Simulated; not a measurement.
Level of theory: DFT PBE, scalar-relativistic, plane waves, PAW, and for the lanthanide a 4f-in-core norm-conserving potential. Settings: cutoff 690 eV, Γ-centred meshes spaced at most about 0.3 Å⁻¹, and about 0.25 Å⁻¹ or finer for metals (2π included), Gaussian smearing. No spin polarisation.

Energies over the elements count from the elements' standard structures at the same level, with no fitted energy shifts. The references include crystalline Br.

Temperature and zero-point effects are left out. Only the structures computed here compete, so a lower one can exist. An odd number of valence electrons (the lanthanide is held trivalent, its 4f shell in the core) allows no gap without spin; another valence of the lanthanide, a larger cell or a magnetic state could open one. The reference form of Br is held partly by dispersion forces, which this level lacks.

A search for NaSmBr3 gave 4 distinct relaxed structures. Coordination counts Br atoms around Na and Sm (those within 1.25 times the shortest such distance or 1.15 times the sum of covalent radii, 1.27 where that leaves under three). Cells relaxed within their symmetry can be saddle points.

Task: What is the best candidate for NaSmBr3?

Result: The one with the cubic perovskite type, space group Pm-3m (No. 221), reached from: NaTaO3 type (Pm-3m). It has a = 5.730 Å, 37.6 Å³/atom, no gap on the mesh. Na is surrounded by 12 Br at 4.05 Å (long against the sum of covalent radii); around Sm lie 6 Br at 2.87 Å; around Br lie 2 Sm at 2.87 Å, 4 Na at 4.05 Å and 8 Br at 4.05 Å. Its energy over the elements is −1.39 eV/atom. It lies below the elements, which doesn't yet make it stable against other compounds or structures. An observed structure of this formula, if there is one, may be missing.

```cif
data_structure
_symmetry_space_group_name_H-M 'Pm-3m'
_symmetry_Int_Tables_number 221
_cell_length_a 5.7302
_cell_length_b 5.7302
_cell_length_c 5.7302
_cell_angle_alpha 90.000
_cell_angle_beta 90.000
_cell_angle_gamma 90.000
_cell_volume 188.15
loop_
_atom_site_label
_atom_site_type_symbol
_atom_site_symmetry_multiplicity
_atom_site_Wyckoff_symbol
_atom_site_fract_x
_atom_site_fract_y
_atom_site_fract_z
_atom_site_occupancy
Na1 Na 1 a 0.00000 0.00000 0.00000 1
Sm1 Sm 1 b 0.50000 0.50000 0.50000 1
Br1 Br 3 c 0.50000 0.50000 0.00000 1
```

Task: How much higher is the P-62m structure with 55.9 Å³/atom and coordination Na 3, Sm 6 (reached from: random cell)?

Result: 1.13 eV/atom. It has no gap on its mesh.

Task: How much higher is the P4mm structure with 35.8 Å³/atom and coordination Na 5, Sm 4 (reached from: RbNbO3 type (P4mm))?

Result: 112 meV/atom. It has no gap on its mesh.

Some candidate types were left out of the draw beforehand, so a known form may be missing.

The lanthanide is trivalent by construction, without f bands, f moments or other valences. The reference runs of the other elements, and any phases without the lanthanide, used 420 eV, which shifts energies against them by under 10 meV/atom. The lanthanide's reference is the lowest of its hcp, dhcp and fcc cells.
